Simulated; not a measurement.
# What DFT gives for NaHF

```xyz
3
Lattice="1.6529 2.9579 -0.0289 -1.7002 2.9853 -0.0396 0.0299 -2.0332 4.5309" Properties=species:S:1:pos:R:3 pbc="T T T"
H    -0.0085    1.9306    2.2006
F    -0.0112    1.9489    3.3741
Na    0.0020    0.0293    0.0171
```

Method: r2SCAN, collinear spin; PAW, plane waves to 500 eV, 6×6×4 Γ-centred mesh, fermi-dirac occupations (width 0.1 eV), atoms fixed.

The state carries no moments; the state need not be the lowest.

**Question.** Metal or insulator?

**Answer.** It is a metal, with about 0.71 states/eV a cell as the mean within 0.25 eV of the Fermi level, mostly H s (48 %), Na s (25 %) and F p (13 %).

**Question.** Which element gives electrons and which takes them?

**Answer.** Bader charges in e: Na +0.81, H +0.01, F -0.83. In the mean Na gives up most and F takes most.

**Question.** Which atom feels the largest force, and which way?

**Answer.** The largest is on F2: 1.16 eV/Å, components (0.06, 0.02, -1.16). It makes 3° with the line to a nearest neighbour, H1 at 1.17 Å, pointing towards it.

**Question.** Is the cell too large or too small?

**Answer.** The pressure is -1.2 GPa (compression positive), so with the atoms held at these fractions the cell would first shrink; the forces are large, so a full relaxation may end otherwise. The principal stresses -5.2, 0.4, 1.1 GPa differ, so its shape would change too.

Origin: a cell with a point defect, so it need not be a known compound. Caveats: the input typed no starting moments; an odd electron count with no moments left, so an order that this cell can't hold may lie lower; the k mesh is coarse if the cell is a metal.

The run behind this (3 atoms in its input) took 62 s of wall time on one thread (processor not recorded). The program was a development build.
